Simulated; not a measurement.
Free-standing sheet of AlN (a trial structure of the honeycomb type):

```xyz
2
Lattice="3.1214 0.0000 0.0000 -1.5607 2.7032 0.0000 0.0000 0.0000 28.0000" Properties=species:S:1:pos:R:3 pbc="T T F"
Al    0.0000    1.8022   14.0000
N     1.5607    0.9011   14.0000
```

Method: DFT PBE+D3(BJ), scalar-relativistic, plane waves, PAW. Settings: cutoff 420 eV, Γ-centred mesh 9×9×1 on the computed 2-atom cell, Gaussian smearing of 0.02 eV; no spin polarisation. No periodic images along c.

Without a field its gap is 2.92 eV.

**Question.** An external electric field is applied along +c with the atoms held. How do the gap, the energy and the largest force respond?

**Answer.**
| field (V/Å) | gap | ΔE (meV/cell) | largest force (eV/Å) |
| --- | --- | --- | --- |
| -0.20 | 2.90 eV | -2.5 | 0.070 |
| +0.10 | 2.92 eV | -0.6 | 0.035 |
| +0.20 | 2.90 eV | -2.5 | 0.070 |
| +0.35 | 2.86 eV | -7.8 | 0.122 |

Time and hardware: 5 timed runs behind this (PBE+D3(BJ) single point; inputs of 2 atoms) took 5.3 to 60 s of wall time each (median 5.4 s), on one thread (processor not recorded). The program was a development build.
